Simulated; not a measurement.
The elements of this relaxed trial crystal are hidden behind letters.

```
lattice vectors (Å)
   3.1091    0.0000    0.0000
  -1.5545    2.6925    0.0000
   0.0000    0.0000    9.4603
fractional positions
X 0.0000 0.0000 0.9811
Z 0.0000 0.0000 0.6950
Z 0.0000 0.0000 0.3431
Q 0.3333 0.6667 0.1571
Q 0.6667 0.3333 0.1608
Q 0.3333 0.6667 0.5167
Q 0.6667 0.3333 0.5204
Q 0.3333 0.6667 0.8449
```

Computed with DFT PBE, scalar-relativistic, plane waves, PAW. The final run on the 8-atom cell used 420 eV, a Γ-centred 12×12×4 mesh, 0.10 eV smearing and no spin polarisation.

| Item | Value |
| --- | --- |
| Space group | P3m1 (No. 156) |
| Conventional cell | a = 3.109 Å, c = 9.460 Å |
| Volume per atom | 9.90 Å³ |
| Density | 5.60 g/cm³ |
| Energy over the elements | −0.34 eV/atom |
| Gap on the 12×12×4 mesh of the 8-atom cell | 0 eV (a metal) |

Energies are uncorrected and count from the elements' standard states at the same level.

Question: X is a p-block element of period 3, Z is a d-block element of period 5 and Q is a p-block element of period 2. Which elements are they?

Answer: X = Al, Z = Nb, Q = B, so the formula is Nb2AlB5. Density times volume gives a mean mass of 5.60 × 9.90/1.6605 = 33.4 u per atom, and this set has 33.4 u. Al is surrounded by 3 B at 2.21 Å, 6 B at 2.45–2.47 Å and 1 Nb at 2.71 Å; Nb on its first site has 3 B at 2.29 Å, 6 B at 2.44–2.46 Å and 1 Al at 2.71 Å; B on its first site has 3 B at 1.80 Å, 3 Al at 2.45 Å and 3 Nb at 2.51 Å; 5 more sites not described. Other sets within the hints have nearly the same mass, so mass alone doesn't settle it; this one was computed.

A structure relaxed within its symmetry needn't be a true minimum. Another cell of the same search, in Cmcm, lies 148 meV/atom lower, so this cell isn't the stable form at this level.

Wall time of the runs, where recorded: PBE single point (8 atoms), 5.9 s; PBE cell relaxation (3 runs, 8 to 16 atoms), 14 s to 6.5 min each. They ran on one thread of Intel Xeon 6975P-C (Granite Rapids). Launch command: `dft run input.yaml --threads 1 --pin off --max-ram 2560MiB --backend cpu --events-out ev --progress --plain --runs-dir out`. Each time covers all that its run computed. The hosts were shared, so the times are rough. The program was a development build.
